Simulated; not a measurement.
## What a trial cell of Ca2Al3O3 relaxes into

Method: DFT PBE, scalar-relativistic, plane waves, PAW. Cutoff 420 eV, Gaussian smearing, Γ-centred meshes. Cell and atoms relax first on a coarse mesh, the cell is then made exact in the group found at 0.06 to 0.08 Å, and last on a converged mesh; the steps can't lower the symmetry of their start. No spin polarisation.

This trial cell of Ca2Al3O3 was written down by chemical analogy (P4/nmm, No. 129). Its size is a guess.

```cif
data_structure
_symmetry_space_group_name_H-M 'P4/nmm:1'
_symmetry_Int_Tables_number 129
_cell_length_a 3.8500
_cell_length_b 3.8500
_cell_length_c 15.6500
_cell_angle_alpha 90.000
_cell_angle_beta 90.000
_cell_angle_gamma 90.000
_cell_volume 231.97
loop_
_atom_site_label
_atom_site_type_symbol
_atom_site_symmetry_multiplicity
_atom_site_Wyckoff_symbol
_atom_site_fract_x
_atom_site_fract_y
_atom_site_fract_z
_atom_site_occupancy
Ca1 Ca 2 c 0.50000 0.00000 0.58500 1
Ca2 Ca 2 c 0.00000 0.50000 0.19000 1
Al1 Al 2 a 0.00000 0.00000 0.00000 1
Al2 Al 2 c 0.00000 0.50000 0.91000 1
Al3 Al 2 c 0.50000 0.00000 0.30900 1
O1 O 2 c 0.50000 0.00000 0.43200 1
O2 O 4 f 0.50000 0.50000 0.29500 1
```

Formation energies are uncorrected and refer to the elements' standard structures at the same level (O₂ as a molecule).

Question: Which structure results?

Answer: The symmetry stays P4/nmm (No. 129). The volume per atom grows by 3.5 %, from 14.5 to 15.0 Å³. The shortest distance goes from 1.92 Å (Al–O) to 1.81 Å (Al–O). The ratio c/a of the conventional cell changes by a factor of 1.13. Conventional cell: a = 3.743 Å, c = 17.138 Å. Ca on its first site has 1 O at 2.26 Å, 8 O at 2.66 Å and 4 Al at 3.08 Å; Ca on its second site has 4 O at 2.39 Å and 8 Al at 3.20–3.31 Å; Al on a site of symmetry -4m2 has 8 Al at 2.65–2.71 Å; Al on a site of symmetry 4mm has 4 Al at 2.71 Å; around O on a site of symmetry 4mm lie 1 Al at 1.81 Å, 1 Ca at 2.26 Å and 4 Ca at 2.66 Å; 2 more sites not described.

```
CELL_PARAMETERS angstrom
3.74296 0.00000 0.00000
0.00000 3.74296 0.00000
0.00000 0.00000 17.13751
ATOMIC_POSITIONS crystal
Ca 0.50000 0.00000 0.57276
Ca 0.00000 0.50000 0.23047
Ca 0.00000 0.50000 0.42724
Ca 0.50000 0.00000 0.76953
Al 0.00000 0.00000 0.00000
Al 0.00000 0.50000 0.88591
Al 0.50000 0.50000 0.00000
Al 0.50000 0.00000 0.11409
Al 0.50000 0.00000 0.33526
Al 0.00000 0.50000 0.66474
O 0.50000 0.00000 0.44098
O 0.50000 0.50000 0.31675
O 0.00000 0.00000 0.31675
O 0.00000 0.50000 0.55902
O 0.50000 0.50000 0.68325
O 0.00000 0.00000 0.68325
```

Question: Give its energy and gap.

Answer: The energy over the elements is −2.05 eV/atom. The gap on the 8×8×2 mesh of the 16-atom cell is 0 eV (a metal).

It lies below the elements, which doesn't yet make it stable against other compounds or structures.

The last run used Gaussian smearing of 0.10 eV. A later test with randomly moved atoms came back to the same energy, though modes that don't fit the test's cell weren't probed.

Wall-clock times with 16 atoms in the input, where recorded: PBE single point (2 runs), 45 s each; PBE cell relaxation (2 runs), 90 s to 3.7 min each. They ran on one thread of Arm Neoverse V1. Launch command: `dft run input.yaml --threads 1 --pin off --max-ram 2560MiB --backend cpu --events-out ev --progress --plain --runs-dir out`. The times give a sense of scale, and aren't a controlled comparison. The hosts were shared, and the program was a development build.
